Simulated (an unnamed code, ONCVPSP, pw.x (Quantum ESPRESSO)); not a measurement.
What a changed setting does to a pw.x run (sc Ir)

Potential: optimised norm-conserving Vanderbilt (ONCV), ONCVPSP 4.0.1, PBE; core [Kr] 4d10 4f14, reference 5s2 5p6 5d7 6s2; waves: 5s+6s: rc 1.50 bohr, ncon 4, nbas 9, qcut 8.3 1/bohr, 2 projectors; 5p: rc 1.85 bohr, ncon 5, nbas 9, qcut 9.1 1/bohr, 2 projectors, debl 2.6 Ha; 5d: rc 2.50 bohr, ncon 4, nbas 8, qcut 5.7 1/bohr, 1 projector; local part: polynomial inside 1.00 bohr (lpopt 4, dvloc0 6 Ha); core correction: Teter function, fcfact 4.5, rcfact 1.05.

The reference run (k-mesh 13³, cutoffs 75/300 Ry, Fermi–Dirac 0.01 Ry, mixing_beta 0.4, conv_thr 1e-9, no spin) gives -0.74 GPa at 16.953 Å³/atom, where all-electron LAPW gives 1.24 GPa. This run, with its own iteration cap, changes ecutwfc (ecutrho with it) to 5, a wrong or extreme entry chosen on purpose.

```
&control
  calculation='scf', prefix='x', pseudo_dir='./', outdir='./tmp', tstress=.true., disk_io='none'
/
&system
  ibrav=0, nat=1, ntyp=1, ecutwfc=5, ecutrho=20, nbnd=17,
  occupations='smearing', smearing='fd', degauss=0.01
/
&electrons
  conv_thr=1e-09, mixing_beta=0.4, electron_maxstep=70
/
ATOMIC_SPECIES
Ir 1.0 Ir.UPF
CELL_PARAMETERS angstrom
  2.56890979 0.00000000 0.00000000
  0.00000000 2.56890979 0.00000000
  0.00000000 0.00000000 2.56890979
ATOMIC_POSITIONS crystal
Ir 0.0000 0.0000 0.0000
K_POINTS automatic
13 13 13 0 0 0
```

```bash
pw.x < Ir.scf.in > Ir.scf.out
```

Task: How does the run end?

Result: It stops with "memory_report: more bands than PWs!".

```
Message from routine setup:
     using ibrav=0 with symmetry is DISCOURAGED, use correct ibrav instead
     lattice parameter (alat)  =       4.8545  a.u.
     unit-cell volume          =     114.4045 (a.u.)^3
     number of electrons       =        17.00
     number of Kohn-Sham states=           17
     kinetic-energy cutoff     =       5.0000  Ry
     charge density cutoff     =      20.0000  Ry
     scf convergence threshold =      1.0E-09
     Exchange-correlation= PBE
     number of k points=    84  Fermi-Dirac smearing, width (Ry)=  0.0100
     Error in routine memory_report (1):
     more bands than PWs!
```

The run took about 0.6 s on one core of a shared host (Intel(R) Xeon(R) 6975P-C, 96 threads, 744 GiB, load 53).

Quantum ESPRESSO was version 7.5.
